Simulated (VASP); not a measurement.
# Settings for Zr: band structure

Zr, Im-3m (no. 229), 1 atom in the cell. PBE; PAW potentials Zr_sv (PBE set). VASP 6.6.1.

Wanted: band energies at the path's corners within 0.02 eV.

What the run is for: bands; Route: KPOINTS_OPT.

Band energies at the path's corners: the two highest filled and two next bands alone, counted from the Fermi level of the mesh, whose own shifts they hold.

POSCAR:
```
Zr
1.0
   -1.8100000000      1.8100000000      1.8100000000
    1.8100000000     -1.8100000000      1.8100000000
    1.8100000000      1.8100000000     -1.8100000000
Zr
1
Direct
    0.0000000000      0.0000000000      0.0000000000
```

The series start from Plane-wave cutoff (eV): 260; Smearing width (eV): 0.03; k-point mesh: 12 × 12 × 12; Aspherical gradient terms in the spheres (LASPH): yes; Highest l that the mixer handles (LMAXMIX): 4; Electronic threshold (eV): 1e-6. Each series keeps the choices made before it, and each single choice may use up half of a tolerance.

## Plane-wave cutoff (eV)

| Plane-wave cutoff (eV) | Band energies at the path's corners, largest deviation (eV) | Time (s) |
|---|---|---|
| 180 | 0.098 | 3.0 |
| 230 | 0.049 | 3.9 |
| 260 | 0.054 | 4.9 |
| 300 | 0.037 | 7.4 |
| 370 | 0.009 | 9.1 |
| 460 (reference) | 0.000 | 11 |

Chosen: 370, the loosest value from which every tighter one stays within half of the tolerance.

## Smearing width (eV)

| Smearing width (eV) | Band energies at the path's corners, largest deviation (eV) | Time (s) |
|---|---|---|
| 0.15 | 0.017 | 9.2 |
| 0.1 | 0.013 | 9.0 |
| 0.07 | 0.010 | 9.0 |
| 0.05 | 0.007 | 9.1 |
| 0.03 | 0.003 | 9.1 |
| 0.02 (reference) | 0.000 | 9.1 |

Chosen: 0.07.

These runs use the 12 × 12 × 12 mesh, and narrower widths need denser meshes.

## k-point mesh

| k-point mesh | Band energies at the path's corners, largest deviation (eV) | Time (s) |
|---|---|---|
| 5 × 5 × 5 | 0.002 | 4.9 |
| 6 × 6 × 6 | 0.047 | 5.6 |
| 8 × 8 × 8 | 0.003 | 6.7 |
| 9 × 9 × 9 | 0.013 | 6.4 |
| 12 × 12 × 12 | 0.016 | 9.0 |
| 14 × 14 × 14 | 0.005 | 11 |
| 17 × 17 × 17 | 0.004 | 15 |
| 20 × 20 × 20 | 0.001 | 21 |
| 24 × 24 × 24 (reference) | 0.000 | 32 |

Chosen: 14 × 14 × 14.

## Aspherical gradient terms in the spheres (LASPH)

| Aspherical gradient terms in the spheres (LASPH) | Band energies at the path's corners, largest deviation (eV) | Time (s) |
|---|---|---|
| yes | 0.000 | 11 |
| no | 0.000 | 10 |

Chosen: yes; no other choice that stays within half of the tolerance saves 30 % of the time.

## Highest l that the mixer handles (LMAXMIX)

| Highest l that the mixer handles (LMAXMIX) | Band energies at the path's corners, largest deviation (eV) | Time (s) |
|---|---|---|
| 4 | 0.000 | 11 |
| 2 | 0.000 | 11 |
| 6 | 0.000 | 12 |

Chosen: 4.

## Electronic threshold (eV)

| Electronic threshold (eV) | Band energies at the path's corners, largest deviation (eV) | Time (s) |
|---|---|---|
| 0.001 | 0.002 | 9.6 |
| 0.0001 | 0.001 | 9.3 |
| 1e-5 | 0.000 | 11 |
| 1e-6 | 0.000 | 11 |
| 1e-7 (reference) | 0.000 | 13 |

Chosen: 0.001.

## All choices together

| Input | Band energies at the path's corners, largest deviation (eV) | Time (s) |
|---|---|---|
| the program's defaults (naive) | 0.049 | 1.3 |
| chosen settings | 0.005 | 9.6 |
| reference settings throughout | 0.000 | 54 |

The tolerance is met.

## The input

INCAR:
```
GGA      = PE             # functional
ISMEAR   = -1             # smearing method
SIGMA    = 0.07           # smearing width, eV
LWAVE    = F              # write WAVECAR
LCHARG   = F              # write CHGCAR
NBANDS   = 17             # bands
PREC     = Accurate       # precision mode
LASPH    = T              # aspherical terms in the spheres
LREAL    = F              # projectors in reciprocal space
ALGO     = Normal         # electronic algorithm
EDIFF    = 0.001          # SCF threshold, eV
NELM     = 120            # most SCF steps
GGA_COMPAT= F            
ENCUT    = 370            # plane-wave cutoff, eV
LMAXMIX  = 4              # l up to which the mixer works
```

KPOINTS:
```
Automatic mesh
0
Gamma
  14 14 14
  0 0 0
```

KPOINTS_OPT:
```
path GHNGPH,PN
12
line-mode
reciprocal
 0.0000000000  0.0000000000  0.0000000000  G
 0.5000000000 -0.5000000000  0.5000000000  H

 0.5000000000 -0.5000000000  0.5000000000  H
 0.0000000000  0.0000000000  0.5000000000  N

 0.0000000000  0.0000000000  0.5000000000  N
 0.0000000000  0.0000000000  0.0000000000  G

 0.0000000000  0.0000000000  0.0000000000  G
 0.2500000000  0.2500000000  0.2500000000  P

 0.2500000000  0.2500000000  0.2500000000  P
 0.5000000000 -0.5000000000  0.5000000000  H

 0.2500000000  0.2500000000  0.2500000000  P
 0.0000000000  0.0000000000  0.5000000000  N
```

Commands:
```
cat potpaw_PBE.64/Zr_sv/POTCAR > POTCAR
mpirun -np 1 vasp_std > vasp.out
```

The chosen input took VASP 6.6.1 9.6 s on 1 core (Intel Xeon 6975P-C (Granite Rapids)), a shared host.

## An input that fails: smearing far too wide

It runs to its end, but against the unchanged starting input it is off by 0.080 eV in the band energies at the path's corners.

Changes against the starting input:
```
- ISMEAR = -1
- SIGMA = 0.03
- NELM = 120
+ ISMEAR = 1
+ SIGMA = 2.0
+ NELM = 98
```
